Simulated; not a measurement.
Computed with DFT PBE, scalar-relativistic, plane waves, PAW. Cutoff 420 eV, Γ-centred meshes of about 0.25 Å⁻¹ or finer for metals and 0.3 Å⁻¹ for insulators (2π included), Gaussian smearing. No spin polarisation.

Relaxed forms of Si₃As₂:

Cell 1.

```
Si As
1.0
     3.74212    0.00000    0.00000
    -1.87106    3.24077    0.00000
     0.00000    0.00000   20.40304
Si As
6 4
Direct
  0.33333 0.66667 0.52057
  0.66667 0.33333 0.47943
  0.66667 0.33333 0.36419
  0.33333 0.66667 0.63581
  0.00000 0.00000 0.05728
  0.00000 0.00000 0.94272
  0.00000 0.00000 0.68887
  0.00000 0.00000 0.31113
  0.33333 0.66667 0.11009
  0.66667 0.33333 0.88991
```

Cell 2.

```
Si As
1.0
     3.76374    0.00000    0.00000
    -1.88187    3.25949    0.00000
     0.00000    0.00000   19.59628
Si As
6 4
Cartesian
  0.0000 0.0000 1.1830
  0.0000 2.1730 2.0131
  0.0000 2.1730 4.3650
  0.0000 0.0000 18.4133
  1.8819 1.0865 17.5832
  1.8819 1.0865 15.2313
  0.0000 2.1730 14.1541
  1.8819 1.0865 5.4422
  0.0000 2.1730 9.1234
  1.8819 1.0865 10.4728
```

Cell 3.

```
Si As
1.0
     1.82047    1.05105    7.95757
    -1.82047    1.05105    7.95757
     0.00000   -2.10210    7.95757
Si As
3 2
Direct
  0.39899 0.39899 0.39899
  0.60101 0.60101 0.60101
  0.00000 0.00000 0.00000
  0.78664 0.78664 0.78664
  0.21336 0.21336 0.21336
```

Their energies and Kohn–Sham gaps, in order of energy:

```tsv
row	ΔE (meV/atom)	gap on mesh (eV)
a	0	0.88
b	38	0.49
c	266	none
```

Question: Which row belongs to which cell?

Answer: Row a is cell 1, row b is cell 2, row c is cell 3. Counting As atoms around Si (those within 1.25 times the shortest such distance or 1.15 times the sum of covalent radii, 1.27 where that leaves under three; a plus sign parts nearer from farther groups; the shortest distance is added where it exceeds 1.18 times the sum of covalent radii; a slash parts the counts of unlike sites): cell 1 (P-3m1, 24.7 Å³/atom) has Si 3/3+3 from 4.1 Å and Si–Si nets (shortest 2.32 Å); cell 2 (P-3m1, 24.0 Å³/atom) has Si 3/3 from 4.1 Å/3 from 4.8 Å and Si–Si nets (shortest 2.33 Å) and As–As nets (shortest 2.56 Å); cell 3 (R-3m, 18.3 Å³/atom) has Si 3/6 from 3.6 Å.

Gaps are read on each cell's k mesh and can be smaller between its points; Kohn–Sham gaps at this level usually fall short of measured ones, and a small gap can close altogether. No dispersion correction is applied, so the spacing and binding between layers, chains or molecules are poorly described (P-3m1 at 24.7 Å³/atom, P-3m1 at 24.0 Å³/atom, R-3m), and this can change margins and order among such cells. With atoms moved at random, cell 1 and cell 2 came back. Cell 3 had no clear such test and can be a saddle point.

Wall-clock times, where recorded: PBE cell relaxation (3 runs, 5 to 10 atoms), 87 s to 4.5 min each on one thread; PBE phonon run, 17 min on 3 threads. They ran on Intel Xeon Platinum 8259CL (Skylake/Cascade Lake). Launch command of the longest: `dft run input.yaml --threads 3 --pin off --max-ram 7680MiB --backend cpu --events-out ev --progress --plain --runs-dir out`. Each time covers all that its run computed. The hosts were shared, and the program was a development build.
